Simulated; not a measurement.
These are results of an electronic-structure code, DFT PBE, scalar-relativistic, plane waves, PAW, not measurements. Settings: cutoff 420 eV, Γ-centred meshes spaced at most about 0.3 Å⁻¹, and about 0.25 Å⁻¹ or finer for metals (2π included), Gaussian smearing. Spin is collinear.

Energies over the elements count from the elements' standard structures at the same level (F₂ as a molecule), with no fitted energy shifts.

These are static total energies at zero pressure. Only the structures computed here compete, so a lower one can exist. Another magnetic order may lie lower.

A search for YF4 gave 6 distinct relaxed structures. Coordination counts F atoms around Y (those within 1.25 times the shortest such distance or 1.15 times the sum of covalent radii; a plus sign parts nearer from farther groups). Cells relaxed within their symmetry can be saddle points.

Question: What is the best candidate for YF4?

Answer: The one with space group Im-3m (No. 229), reached from: SiF4 type (I-43m), changed on relaxing. It has a = 5.266 Å, 14.6 Å³/atom, no gap on the mesh, site moments summing to 0.20 μB/atom. Y has 8 F at 2.28 Å; F is surrounded by 2 Y at 2.28 Å and 6 F at 2.63 Å. Its energy over the elements is −3.14 eV/atom. Whether it is stable depends on the other phases of the system, which aren't compared here. An observed structure of this formula, if there is one, may be missing.

```
Y F
1.0
    -2.63303    2.63303    2.63303
     2.63303   -2.63303    2.63303
     2.63303    2.63303   -2.63303
Y F
1 4
Cartesian
  0.0000 0.0000 0.0000
  1.3165 1.3165 1.3165
  -1.3165 1.3165 1.3165
  1.3165 1.3165 -1.3165
  1.3165 -1.3165 1.3165
```

Question: How much higher is the Pm-3m structure with 12.9 Å³/atom and coordination Y 12+8 (reached from: Mn4N type (Pm-3m))?

Answer: 1.39 eV/atom. It has no gap on its mesh. It has parallel moments up to 0.7 μB.

Question: How much higher is the I4/mmm structure with 17.4 Å³/atom and coordination Y 6 (reached from: SnF4 type (I4/mmm))?

Answer: 94 meV/atom. It has no gap on its mesh. It has parallel moments up to 0.5 μB.
